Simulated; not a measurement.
The calculation used DFT PBE, scalar-relativistic, plane waves, PAW. Settings: cutoff 420 eV, Γ-centred meshes spaced at most about 0.3 Å⁻¹, and about 0.25 Å⁻¹ or finer for metals (2π included), Gaussian smearing. No spin polarisation.

Each guess is relaxed in cell and atoms at zero pressure, on a coarse mesh first where it starts far from rest and then on a converged one. The steps can't lower the symmetry of the start, but it can rise. Energies are static (0 K, no zero-point motion).

Two unrelaxed guesses for MgBe2SeS2:

A.

```cif
data_structure
_symmetry_space_group_name_H-M 'P-4m2'
_symmetry_Int_Tables_number 115
_cell_length_a 4.1025
_cell_length_b 4.1025
_cell_length_c 6.8470
_cell_angle_alpha 90.000
_cell_angle_beta 90.000
_cell_angle_gamma 90.000
_cell_volume 115.24
loop_
_atom_site_label
_atom_site_type_symbol
_atom_site_symmetry_multiplicity
_atom_site_Wyckoff_symbol
_atom_site_fract_x
_atom_site_fract_y
_atom_site_fract_z
_atom_site_occupancy
Mg1 Mg 1 a 0.00000 0.00000 0.00000 1
Be1 Be 2 g 0.50000 0.00000 0.31821 1
Se1 Se 1 b 0.50000 0.50000 0.00000 1
S1 S 2 g 0.50000 0.00000 0.82913 1
```

B.

```cif
data_structure
_symmetry_space_group_name_H-M 'P-6m2'
_symmetry_Int_Tables_number 187
_cell_length_a 4.2659
_cell_length_b 4.2659
_cell_length_c 4.9994
_cell_angle_alpha 90.000
_cell_angle_beta 90.000
_cell_angle_gamma 120.000
_cell_volume 78.79
loop_
_atom_site_label
_atom_site_type_symbol
_atom_site_symmetry_multiplicity
_atom_site_Wyckoff_symbol
_atom_site_fract_x
_atom_site_fract_y
_atom_site_fract_z
_atom_site_occupancy
Mg1 Mg 1 b 0.00000 0.00000 0.50000 1
Be1 Be 1 f 0.66667 0.33333 0.50000 1
Be2 Be 1 a 0.00000 0.00000 0.00000 1
Se1 Se 1 c 0.33333 0.66667 0.00000 1
S1 S 1 d 0.33333 0.66667 0.50000 1
S2 S 1 e 0.66667 0.33333 0.00000 1
```

Question: Where do they end, and which end is lower?

Answer: A ends lower, by 1.01 eV/atom. A: P-4m2 at 19.2 Å³/atom → P-4m2 at 22.5 Å³/atom; B: P-6m2 at 13.1 Å³/atom → P-6m2 at 16.1 Å³/atom. The shortest distance is 2.04 Å (Be–S) in the end of A and 2.61 Å (Be–S, Mg–Be and Se–S) in the end of B. End of A. Conventional cell: a = 3.454 Å, c = 11.338 Å. Mg has 4 Se at 2.44 Å; Be is surrounded by 1 S at 2.04 Å and 4 S at 2.49 Å; Se has 4 Mg at 2.44 Å; S has 1 Be at 2.04 Å and 4 Be at 2.49 Å. End of B. Conventional cell: a = 4.623 Å, c = 5.227 Å. Mg has 5 Be at 2.61–2.67 Å and 3 S at 2.67 Å; Be on its first site has 5 S at 2.61–2.67 Å and 3 Mg at 2.67 Å; around Se lie 5 S at 2.61–2.67 Å and 3 Be at 2.67 Å; S on its first site has 2 Se at 2.61 Å, 3 Be at 2.67 Å and 3 Mg at 2.67 Å; 2 more sites not described.

Ends held by symmetry can be saddle points. No dispersion correction is applied, so the spacing and binding between layers, chains or molecules are poorly described (P-4m2), and this can change margins and order among such cells.
